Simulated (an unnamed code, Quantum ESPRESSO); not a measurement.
# honeycomb CdS, layer by layer, part 6 of 7

Aim: screening, gap and ionisation potential of honeycomb CdS against the number of layers.

Quantum ESPRESSO 7.5; plane-wave DFT, PBE, SG15 norm-conserving pseudopotentials; geometry by the unnamed code with PAW datasets.

So far. Step 13 (Electrostatic potential, 2 layers): The slope in the vacuum is 0.100 eV/Å for an applied 0.10 V/Å, as it should be. Step 14 (Bands along a path, 2 layers: no field): Along this path the valence top lies at Γ and the conduction bottom at Γ.

## 16. Relaxation with the unnamed code, 3 layers

Level of this step: plane-wave DFT, PBE-D3(BJ), unnamed-code PAW (unnamed code).

System of this step: honeycomb CdS, 3 layers, AA' stacking. The cell holds 6 atoms: 3 S and 3 Cd. Its edges and angles: a = 4.250 Å, b = 4.250 Å, c = 23.600 Å, α = 90.0°, β = 90.0°, γ = 120.0°. It derives from CdS. Vacuum lies along c.

input.yaml

```yaml
crystal:
  lattice:
    - [4.25, 0.0, 0.0]
    - [-2.125, 3.6806079661, 0.0]
    - [0.0, 0.0, 23.6]
  atoms:
    - { symbol: S, position: [0.6666666667, 0.3333333333, 0.3601694915] }
    - { symbol: Cd, position: [0.3333333333, 0.6666666667, 0.3601694915] }
    - { symbol: S, position: [0.3333333333, 0.6666666667, 0.5] }
    - { symbol: Cd, position: [0.6666666667, 0.3333333333, 0.5] }
    - { symbol: S, position: [0.6666666667, 0.3333333333, 0.6398305085] }
    - { symbol: Cd, position: [0.3333333333, 0.6666666667, 0.6398305085] }
kpoints:
  mp_grid: { grid: [6, 6, 1] }
hamiltonian:
  xc: pbe
  dispersion: d3bj
scf:
  occupations: { method: fermi_dirac, width: 0.05 }
  convergence: { dr2_threshold: 1.0e-08 }
efield:
  axis: 3
  dipole_correction: true
  ramp_position: 0.97
  ramp_width: 0.04
relax:
  f_tol: 0.01
  cell: { fix: [c, alpha, beta] }
output:
  write_potential: true
  write_density: true
  volumetric_format: npy
```

Command:

```sh
$ dft run input.yaml --threads 4 --pin off --max-ram 8192MiB --backend cpu --events-out ev --progress --plain --runs-dir out
```

Numbers of over 12 decimals in the logs are rounded to 6 here.

The log of the run:

```text
[...]
Crystal: 6 atoms, lattice volume = 369.165 Å³
Basis set: ecut = 420 eV, 7153 PW (Γ), exchange–correlation on 60×60×320 points (8 copies of the dense FFT grid, shifted against one another)
Bands: 47, of which v1, the nominal top of the filled ones, is band 39 counted from 1 (38 counted from 0)
Symmetry: 6 space group operations
k-points: 7 of 36 (time reversal used)
[...]
SCF iter   1: F=—  HF=-27473.839778 eV  |F-HF|=—  |Δ(HF+E_count)|=         —  Δρ=8.72e-4  dr2=4.57e-3  ethr=1.77e-3  p=-0.000 e·Å  D=-2.05e-5 V/Å  ΔV_dip=0.00 eV  dr2_dipole=1.26e-8  V_vac-E_F(+/−)=4.72/4.72 eV  ⟨swp⟩=10.9  Hψ=1536  notcnv=0  defer=1
[...]
SCF iter   8: F=-27473.841940 eV  HF=-27473.841940 eV  |F-HF|=2.01e-9  |Δ(HF+E_count)|=   1.03e-8  Δρ=4.69e-7  dr2=2.21e-9  ethr=1.28e-11  p=-0.000 e·Å  D=-4.68e-6 V/Å  ΔV_dip=0.00 eV  dr2_dipole=7.13e-10  V_vac-E_F(+/−)=4.82/4.82 eV  ⟨swp⟩=8.0  Hψ=1860  notcnv=0
SCF 1 converged in 8 iterations: F = -27473.841940 eV  dr2 = 2.21e-9
[...]
relax step   1: F+E_penalty+E_count = -27473.84193972 eV  Δ(F+E_penalty+E_count) = +0.000e0 eV  max|allowed force component| = 3.416e-1 eV/Å  Δτ_max = 0.0000 Å  P = -0.059 GPa  Ω = 369.165 Å³  fix = [c, alpha, beta]  reactions: c -1.058 GPa  (8 SCF iters, accepted)
Crystal: 6 atoms, lattice volume = 371.680 Å³
Basis set: ecut = 420 eV, 7261 PW (Γ), exchange–correlation on 60×60×320 points (8 copies of the dense FFT grid, shifted against one another)
[...]
SCF iter   8: F=-27473.983034 eV  HF=-27473.983034 eV  |F-HF|=1.73e-9  |Δ(HF+E_count)|=   1.72e-8  Δρ=9.27e-7  dr2=4.55e-9  ethr=1.28e-11  p=0.000 e·Å  D=5.83e-6 V/Å  ΔV_dip=-0.00 eV  dr2_dipole=9.68e-11  V_vac-E_F(+/−)=4.90/4.90 eV  ⟨swp⟩=8.3  Hψ=1920  notcnv=0
SCF 2 converged in 8 iterations: F = -27473.983034 eV  dr2 = 4.55e-9
relax step   2: F+E_penalty+E_count = -27473.98303392 eV  Δ(F+E_penalty+E_count) = -1.411e-1 eV  max|allowed force component| = 3.139e-1 eV/Å  Δτ_max = 0.1947 Å  P = +0.041 GPa  Ω = 371.680 Å³  energy of the carried Pulay correction = -2.282e-4 eV  fix = [c, alpha, beta]  reactions: c -0.848 GPa  (8 SCF iters, accepted)
Crystal: 6 atoms, lattice volume = 377.942 Å³
Basis set: ecut = 420 eV, 7345 PW (Γ), exchange–correlation on 60×60×320 points (8 copies of the dense FFT grid, shifted against one another)
[...]
SCF iter   8: F=-27474.084494 eV  HF=-27474.084494 eV  |F-HF|=5.24e-10  |Δ(HF+E_count)|=   4.04e-8  Δρ=8.21e-7  dr2=5.11e-9  ethr=1.28e-11  p=-0.000 e·Å  D=-2.12e-5 V/Å  ΔV_dip=0.00 eV  dr2_dipole=7.09e-10  V_vac-E_F(+/−)=5.20/5.19 eV  ⟨swp⟩=9.0  Hψ=2001  notcnv=0
SCF 3 converged in 8 iterations: F = -27474.084494 eV  dr2 = 5.11e-9
[...]
relax step   3: F+E_penalty+E_count = -27474.08449369 eV  Δ(F+E_penalty+E_count) = -1.015e-1 eV  max|allowed force component| = 1.351e-1 eV/Å  Δτ_max = 0.1950 Å  P = -0.226 GPa  Ω = 377.942 Å³  energy of the carried Pulay correction = -7.897e-4 eV  fix = [c, alpha, beta]  reactions: c -0.634 GPa  (8 SCF iters, accepted)
[...]
relax step   4: F+E_penalty+E_count = -27474.10539742 eV  Δ(F+E_penalty+E_count) = -2.090e-2 eV  max|allowed force component| = 1.539e-1 eV/Å  Δτ_max = 0.1900 Å  P = +0.531 GPa  Ω = 378.331 Å³  energy of the carried Pulay correction = -8.243e-4 eV  fix = [c, alpha, beta]  reactions: c +0.473 GPa  (9 SCF iters, accepted)
[...]
relax step   5: F+E_penalty+E_count = -27474.12021017 eV  Δ(F+E_penalty+E_count) = -1.481e-2 eV  max|allowed force component| = 3.753e-2 eV/Å  Δτ_max = 0.0584 Å  P = -0.101 GPa  Ω = 385.451 Å³  energy of the carried Pulay correction = -1.451e-3 eV  fix = [c, alpha, beta]  reactions: c +0.017 GPa  (9 SCF iters, accepted)
[...]
relax step   6: F+E_penalty+E_count = -27474.12270093 eV  Δ(F+E_penalty+E_count) = -2.491e-3 eV  max|allowed force component| = 1.983e-3 eV/Å  Δτ_max = 0.0274 Å  P = +0.000 GPa  Ω = 382.938 Å³  energy of the carried Pulay correction = -1.231e-3 eV  fix = [c, alpha, beta]  reactions: c +0.004 GPa  (7 SCF iters, accepted)
[...]
SCF iter   5: F=-27474.123890 eV  HF=-27474.123890 eV  |F-HF|=6.77e-10  |Δ(HF+E_count)|=   8.85e-9  Δρ=2.21e-7  dr2=1.69e-10  ethr=1.00e-12  p=-0.000 e·Å  D=-1.50e-5 V/Å  ΔV_dip=0.00 eV  dr2_dipole=2.82e-11  V_vac-E_F(+/−)=5.10/5.10 eV  ⟨swp⟩=5.6  Hψ=1709  notcnv=0
SCF 7 converged in 5 iterations: F = -27474.123890 eV  dr2 = 1.69e-10
relax step   7: F+E_penalty+E_count = -27474.12389006 eV  Δ(F+E_penalty+E_count) = -1.189e-3 eV  max|allowed force component| = 1.966e-3 eV/Å  Δτ_max = 0.0000 Å  P = -0.002 GPa  Ω = 382.938 Å³  fix = [c, alpha, beta]  reactions: c +0.002 GPa  stress off target by 3.99e-3 GPa on what of the cell is left free  SCF on the basis re-selected at this cell (its energy is not comparable with the rows above)  (5 SCF iters)
[...]
WARN: The output density's exchange-correlation potential varies sharply where the density is thin. Do not read a vacuum level from v_tot or v_xc, or from such a field of the output density. On a cell that repeats whose density bears no net charge and no dipole along the vacuum's axis use v_es (v_loc + v_h of the components); under efield.dipole_correction with no amplitude use v_es + v_field, which holds any externa [...]
SCF converged after 5 iterations
an eigenvalue changed by more than its tolerance at an iteration that met the thresholds in force, so the SCF went on 1 time: the last check found none over its tolerance
Free energy (F): -27474.123890 eV
[...]
Internal energy: -27474.123890 eV  (E = F + TS)
E sigma→0 (E₀):  -27474.123890 eV
Entropy (-TS):   -0.000000 eV (-0.000 meV/atom)
Fermi energy:    -0.196558 eV
Dipole field:    D = -0.000010 V/Å  (p = -0.000021 e·Å, saw-weighted, corrected)
Work function:   Φ+ = 5.1049 eV   Φ− = 5.1047 eV
[...]
--- Forces (eV/Å), atoms counted from 1 ---
  atom   1  S      0.00000000     0.00000000    -0.00058059
  atom   2  Cd     0.00000000    -0.00000000    -0.00149909
  atom   3  S      0.00000000    -0.00000000    -0.00048215
  atom   4  Cd     0.00000000     0.00000000    -0.00004734
  atom   5  S      0.00000000     0.00000000     0.00064197
  atom   6  Cd    -0.00000000    -0.00000000     0.00196598
  max |Σ_I F_I| component: 1.21e-6 eV/Å
--- Stress (GPa, compression-positive) ---
       -0.003985       0.000000       0.000000
        0.000000      -0.003985       0.000000
        0.000000       0.000000       0.002281
  P = ⅓ Tr σ = -0.0019 GPa (-0.019 kbar)
--- Band table (eV; the first three rows and the last of 7) ---
  k-point 0: bands = [... 35 lower, -1.1985, -1.1985, -1.0253, -1.0253, 0.5019, 1.0786, 1.4251, 4.4090, ... 4 higher]
  k-point 1: bands = [... 35 lower, -1.5985, -1.5281, -1.3038, -1.0415, 1.6200, 1.8794, 2.1393, 4.2823, ... 4 higher]
  k-point 2: bands = [... 35 lower, -2.1057, -1.8204, -1.3787, -1.2087, 2.2729, 2.6977, 2.7630, 4.1631, ... 4 higher]
  k-point 6: bands = [... 35 lower, -2.9201, -1.8623, -1.7992, -0.9903, 3.8262, 4.2061, 4.2182, 4.2696, ... 4 higher]
--- Relaxed structure (6 steps of the walk, 6 accepted, 1 SCFs on fresh bases) ---
[...]
cell:  # Å, volume = 382.9378 Å³
    - [4.328553, 0, 0]
    - [-2.164277, 3.748637, 0]
    - [0, 0, 23.6]
  atoms:
    - { symbol: S, position: [0.666667, 0.333333, 0.373992] }
    - { symbol: Cd, position: [0.333333, 0.666667, 0.381803] }
    - { symbol: S, position: [0.333333, 0.666667, 0.500002] }
    - { symbol: Cd, position: [0.666667, 0.333333, 0.500004] }
    - { symbol: S, position: [0.666667, 0.333333, 0.626007] }
    - { symbol: Cd, position: [0.333333, 0.666667, 0.618191] }
```

Elapsed: 21 s, on 4 threads of Arm Neoverse V1, shared host; peak memory 0.72 GiB.

The steps of the relaxation:

```
step  energy less that of the first step (eV)  largest force component (eV/Å)  pressure (GPa)  volume (Å³)
   1                                   0.0000                          0.3416           -0.06       369.16
   2                                  -0.1411                          0.3139            0.04       371.68
   3                                  -0.2426                          0.1351           -0.23       377.94
   4                                  -0.2635                          0.1539            0.53       378.33
   5                                  -0.2783                          0.0375           -0.10       385.45
   6                                  -0.2808                          0.0020            0.00       382.94
  7*                                  -0.2820                          0.0020            0.00       382.94
```

Relaxation steps marked * repeat the geometry before them on a plane-wave basis chosen anew for their cell, so energy and pressure can jump there.

Forces are held to the 6 operations that the run works with; a distortion that breaks them can't arise in this run.

```
cell as run  before  after  change
      a (Å)   4.250  4.329  +1.8 %
      b (Å)   4.250  4.329  +1.8 %
```

The atoms that moved most (Å, along periodic axes as changes of fractional coordinates times the final cell, across vacuum about the mean position):

```
atom     dx     dy      dz  length
 Cd6  0.000  0.000  -0.511   0.511
 Cd2  0.000  0.000   0.511   0.511
  S5  0.000  0.000  -0.326   0.326
  S1  0.000  0.000   0.326   0.326
```

Final coordinates:

```xyz
6
Lattice="4.3286 0.0000 0.0000 -2.1643 3.7486 0.0000 0.0000 0.0000 23.6000" Properties=species:S:1:pos:R:3
S     2.1643    1.2495    8.8262
Cd    0.0000    2.4991    9.0106
S     0.0000    2.4991   11.8001
Cd    2.1643    1.2495   11.8001
S     2.1643    1.2495   14.7738
Cd    0.0000    2.4991   14.5893
```

Read from the output:

| Item | Value |
| --- | --- |
| free energy | -27474.1239 eV |
| Fermi energy | -0.1966 eV |
| gap by band count | 1.492 eV |
| dipole along the normal | -2.07e-5 e·Å |
| vacuum level at the upper face over a Fermi level inside the gap | 5.105 eV |
| vacuum level at the lower face over a Fermi level inside the gap | 5.105 eV |

## 17. Self-consistent run, 3 layers: no field

Level of this step: plane-wave DFT, PBE, SG15 norm-conserving pseudopotentials (Quantum ESPRESSO 7.5).

n3.f0.in

```
&control
  prefix = 'n3.f0'
  outdir = './out'
  pseudo_dir = './pseudo'
  calculation = 'scf'
  tprnfor = .true.
  tefield = .true.
  dipfield = .true.
/
&system
  ibrav = 0
  nat = 6
  ntyp = 2
  ecutwfc = 60
  ecutrho = 240
  occupations = 'smearing'
  smearing = 'fd'
  degauss = 0.004
  edir = 3
  emaxpos = 0.97
  eopreg = 0.04
  eamp = 0.0
  nbnd = 43
/
&electrons
  conv_thr = 1e-09
  mixing_beta = 0.4
  electron_maxstep = 120
  mixing_mode = 'plain'
/
ATOMIC_SPECIES
  S   32.0600  S_ONCV_PBE-1.2.upf
  Cd  112.4140  Cd_ONCV_PBE-1.2.upf
CELL_PARAMETERS angstrom
  4.32855337374588 0.00000000000000 0.00000000000000
  -2.16427668687294 3.74863718330077 0.00000000000000
  0.00000000000000 0.00000000000000 23.60000000000000
ATOMIC_POSITIONS crystal
  S   0.666666666667 0.333333333333 0.373992401001
  Cd  0.333333333333 0.666666666667 0.381803100320
  S   0.333333333333 0.666666666667 0.500002243821
  Cd  0.666666666667 0.333333333333 0.500004188895
  S   0.666666666667 0.333333333333 0.626007497698
  Cd  0.333333333333 0.666666666667 0.618190568264
K_POINTS automatic
  6 6 1 0 0 0
```

Command:

```sh
$ OMP_NUM_THREADS=1 mpirun -n 4 pw.x -nk 2 -in n3.f0.in > n3.f0.out
```

The log of the run:

```text
[banner, memory and clock lines left out]
Program PWSCF v.7.5 starts
[...]
number of electrons       =        78.00
     number of Kohn-Sham states=           43
     kinetic-energy cutoff     =      60.0000  Ry
     charge density cutoff     =     240.0000  Ry
[...]
number of k points=    20  Fermi-Dirac smearing, width (Ry)=  0.0040
[...]
Dense  grid:   162201 G-vectors     FFT dimensions: (  45,  45, 225)
[...]
negative rho (up, down):  2.590E-04 0.000E+00
[...]
Starting wfcs are random
[...]
negative rho (up, down):  2.368E-05 0.000E+00
[...]
estimated scf accuracy    <       0.48096877 Ry
[...]
negative rho (up, down):  8.030E-06 0.000E+00
[...]
estimated scf accuracy    <       0.02301036 Ry
[...]
negative rho (up, down):  3.884E-06 0.000E+00
[...]
estimated scf accuracy    <       0.00818936 Ry
[...]
negative rho (up, down):  8.165E-08 0.000E+00
[...]
estimated scf accuracy    <       0.00251773 Ry
[...]
negative rho (up, down):  2.404E-08 0.000E+00
[...]
estimated scf accuracy    <       0.00009288 Ry
[...]
estimated scf accuracy    <       0.00001548 Ry
[...]
estimated scf accuracy    <       0.00001110 Ry
[...]
estimated scf accuracy    <       0.00000312 Ry
[...]
estimated scf accuracy    <       0.00000026 Ry
[...]
estimated scf accuracy    <       0.00000015 Ry
[...]
Total length         42.8136 bohr
[...]
estimated scf accuracy    <          3.7E-09 Ry
[...]
Computed dipole along edir(3) :
        Dipole               -0.0000 Ry au,         -0.0000 Debye
        Dipole field         -0.0000 Ry au,
        Potential amp.        0.0000 Ry
        Total length         42.8136 bohr
[...]
the Fermi energy is     0.1266 ev
!    total energy              =    -994.19347462 Ry
     estimated scf accuracy    <          8.6E-10 Ry
     smearing contrib. (-TS)   =      -0.00000002 Ry
     internal energy E=F+TS    =    -994.19347460 Ry
[...]
one-electron contribution =   -4806.77908274 Ry
     hartree contribution      =    2389.23372992 Ry
     xc contribution           =     -96.79630633 Ry
     ewald contribution        =    1520.14818455 Ry
     electric field correction =       0.00000000 Ry
     convergence has been achieved in  12 iterations
[...]
Total force =     0.007206     Total SCF correction =     0.000084
[...]
```

Numbers from this step:

| Item | Value |
| --- | --- |
| free energy | -13526.6913 eV |
| Fermi energy | 0.1266 eV |
| dipole along the normal | 0 e·Å |
| valence top, on the run's zero | -0.6711 eV |
| conduction bottom, on the run's zero | 0.8167 eV |
| gap by band count | 1.488 eV |

## 18. Electrostatic potential, 3 layers

n3.f0.pot.in

```
&inputpp
  prefix = 'n3.f0'
  outdir = './out'
  filplot = 'n3.f0.pot.dat'
  plot_num = 11
/
```

Command:

```sh
$ OMP_NUM_THREADS=1 mpirun -n 4 pp.x -in n3.f0.pot.in > n3.f0.pot.out
```

This step gave:

| Quantity | Value |
| --- | --- |
| slope of the potential above | 2.92e-5 eV/Å |
| upper vacuum line continued to the top atoms, over the valence top | 5.904 eV |
| slope of the potential below | -1.98e-5 eV/Å |
| lower vacuum line continued to the bottom atoms, over the valence top | 5.904 eV |
| vacuum level at the upper face over the valence top of the mesh | 5.905 eV |
| vacuum level at the lower face over the valence top of the mesh | 5.904 eV |

## 19. Self-consistent run, 3 layers: field 0.1 V/Å

n3.f1.in is the input of step 17 with these lines changed:

```diff
@@ -1,3 +1,3 @@
 &control
-  prefix = 'n3.f0'
+  prefix = 'n3.f1'
   outdir = './out'
@@ -21,3 +21,3 @@
   eopreg = 0.04
-  eamp = 0.0
+  eamp = 0.00194469
   nbnd = 43
@@ -29,2 +29,3 @@
   mixing_mode = 'plain'
+  startingpot = 'file'
 /
```

Command:

```sh
$ cp -r out/n3.f0.save out/n3.f1.save
$ OMP_NUM_THREADS=1 mpirun -n 4 pw.x -nk 2 -in n3.f1.in > n3.f1.out
```

The log of the run:

```text
[banner, memory and clock lines left out]
Program PWSCF v.7.5 starts
[...]
number of electrons       =        78.00
     number of Kohn-Sham states=           43
     kinetic-energy cutoff     =      60.0000  Ry
     charge density cutoff     =     240.0000  Ry
[...]
number of k points=    20  Fermi-Dirac smearing, width (Ry)=  0.0040
[...]
Dense  grid:   162201 G-vectors     FFT dimensions: (  45,  45, 225)
     The initial density is read from file :
[...]
Starting wfcs are random
[...]
estimated scf accuracy    <       0.00732477 Ry
[...]
estimated scf accuracy    <       0.01608952 Ry
[...]
estimated scf accuracy    <       0.00002329 Ry
[...]
estimated scf accuracy    <       0.00000414 Ry
[...]
estimated scf accuracy    <       0.00000013 Ry
[...]
estimated scf accuracy    <       0.00000003 Ry
[...]
estimated scf accuracy    <          4.7E-09 Ry
[...]
Computed dipole along edir(3) :
        Dipole                0.1274 Ry au,          0.3238 Debye
        Dipole field          0.0006 Ry au,
        E field amplitude [Ha a.u.]:  1.9447E-03
        Potential amp.        0.1135 Ry
        Total length         42.8136 bohr
[...]
the Fermi energy is     0.1426 ev
!    total energy              =    -994.19372222 Ry
     estimated scf accuracy    <          2.9E-10 Ry
     smearing contrib. (-TS)   =      -0.00000002 Ry
     internal energy E=F+TS    =    -994.19372220 Ry
[...]
one-electron contribution =   -4806.77616327 Ry
     hartree contribution      =    2389.23090475 Ry
     xc contribution           =     -96.79623171 Ry
     ewald contribution        =    1520.14818455 Ry
     electric field correction =      -0.00041652 Ry
     convergence has been achieved in   8 iterations
[...]
Total force =     0.007988     Total SCF correction =     0.000039
[...]
```

Read from the output:

| Quantity | Value |
| --- | --- |
| free energy | -13526.6947 eV |
| Fermi energy | 0.1426 eV |
| dipole along the normal | 0.06741 e·Å |
| valence top, on the run's zero | -0.6536 eV |
| conduction bottom, on the run's zero | 0.8304 eV |
| gap by band count | 1.484 eV |

## 20. Potential by pp.x, 3 layers

n3.f1.pot.in

```
&inputpp
  prefix = 'n3.f1'
  outdir = './out'
  filplot = 'n3.f1.pot.dat'
  plot_num = 11
/
```

Command:

```sh
$ OMP_NUM_THREADS=1 mpirun -n 4 pp.x -in n3.f1.pot.in > n3.f1.pot.out
```

Read from the output:

```
slope of the potential above                                          : 0.1000 eV/Å
upper vacuum line continued to the top atoms, over the valence top    : 5.825 eV
slope of the potential below                                          : 0.09998 eV/Å
lower vacuum line continued to the bottom atoms, over the valence top : 5.982 eV
```

The slope in the vacuum is 0.100 eV/Å for an applied 0.10 V/Å, as it should be.

(Continued in part 7 of 7.)

[Logs are printed without paths, hosts, clocks, repeated set-up lines and the standing remarks that a program may print on its own settings, such as how far it seeks lower states.]

[Hosts, paths, dates, database ids (printed as entryN), source tags and the programs' standing remarks are cut or masked in the printed files.]

[Maps of the electrostatic potential energy from the unnamed code leave out the sawtooth potential of an applied field or a dipole correction, so their vacuum need not be flat; planar profiles and work functions include it.]
